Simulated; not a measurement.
How far is PAW off for LaBi?

```yaml
crystal:
  lattice:
    - [0.00000, 3.70368, 3.70368]
    - [3.70368, 0.00000, 3.70368]
    - [3.70368, 3.70368, 0.00000]
  atoms:
    - { symbol: La, position: [0.00000, 0.00000, 0.00000] }
    - { symbol: Bi, position: [0.25000, 0.25000, 0.25000] }
```

Atom numbers follow the list: La1, Bi2.

The conventional cell has a = 7.407 Å, b = 7.407 Å, c = 7.407 Å, α = 90.00°, β = 90.00°, γ = 90.00°. La (atom 1) is surrounded by 4 Bi at 3.21 Å. Bi (atom 2) is surrounded by 4 La at 3.21 Å.

The structure comes from a relaxation in the same program, started in the zincblende type, and has space group F-43m. Whether it is a known phase or the ground state wasn't checked.

No spin–orbit coupling, which matters for the heavy atoms here.

All numbers are computed: DFT, PBE, PAW with the program's default frozen-core files, scalar-relativistic; DFT, PBE, all-electron PAW with datasets made for the crystal, scalar-relativistic; DFT, PBE, all-electron LAPW, scalar-relativistic.

For PAW: a Γ-centred 10×10×10 k mesh, Fermi–Dirac smearing of 0.05 eV, cutoff 420 eV, no spin polarisation. The crystal-made all-electron datasets (AE datasets) take a cutoff of 240 eV at this cell. LAPW targets a basis error of 1 meV/atom. The runs share mesh, smearing and spin set-up. Plane-wave (PAW) pressures include the program's estimate of the Pulay term.

Stress and pressure are positive in compression.

Levels count from the top of the valence band.

| quantity | PAW | AE datasets | LAPW |
| --- | --- | --- | --- |
| pressure (GPa) | 0.00 | 0.01 | 0.01 |
| band gap (eV) | 1.242 | 1.242 | 1.242 |
| highest filled level at U (eV) | -0.200 | -0.200 | -0.200 |
| lowest empty level at U (eV) | 1.299 | 1.299 | 1.299 |
| highest filled level at K (eV) | -0.200 | -0.200 | -0.200 |
| lowest empty level at K (eV) | 1.299 | 1.299 | 1.299 |
| highest filled level at Γ (eV) | -0.879 | -0.879 | -0.879 |
| lowest empty level at Γ (eV) | 1.254 | 1.259 | 1.259 |

Timing: 3 timed runs behind this (inputs of 2 atoms) took 19 to 30 s of wall time each, on one thread (processor not recorded). The program was a development build.
